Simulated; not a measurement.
Method: PBE, spin-orbit coupling; PAW, plane waves to 420 eV, 10×10×7 Γ-centred mesh, fermi-dirac occupations (width 0.1 eV), atoms fixed.

Computed maps in the lattice plane spanned by a (left to right, 4.08 Å, 12 points from zero) and b (bottom to top, 4.08 Å, 12 points from zero), 120° apart, at height 0.500 along c. The fields are smooth PAW ones with compensation charges, not the true ones near nuclei.

Valence density. Digits on a logarithmic scale: 0 up to 0.03 e/Å³, each further digit a factor of 1.6, 9 from 1.3 e/Å³ up:
```
234578875432
345799975433
457999975444
679999976555
689999867777
789998789998
677776899998
655567999997
444457999975
333457999754
223457887543
223466766432
```

ELF less spin currents. Ten even steps from '0' (0.00) to '9' (0.38):
```
137777777731
476753576743
877300377877
975000579767
873003787777
875357875357
877778730037
976797500057
877877300377
434767535767
113777777773
114898889841
```

Problem. The cell is In2Au. Which atoms lie within 0.2 Å of this plane, and where (fractions of a and b)?

Solution. In at (0.33, 0.67), In at (0.67, 0.33). The whole cell:
```
In Au
1.0
     4.08416    0.00000    0.00000
    -2.04208    3.53699    0.00000
     0.00000    0.00000    4.57842
In Au
2 1
Direct
  0.33330 0.66670 0.50000
  0.66660 0.33330 0.50000
  0.00000 0.00000 0.00000
```

The state carries no moments; the state need not be the lowest.

Origin: a known structure type with other elements, at an estimated volume, so it need not be a known compound. Caveats: started without moments under time reversal, so no moment could form; atoms or cell far from equilibrium.

Time and hardware: the run behind this (3 atoms in its input) took 48 s of wall time on 2 threads (processor not recorded). The program was a development build.
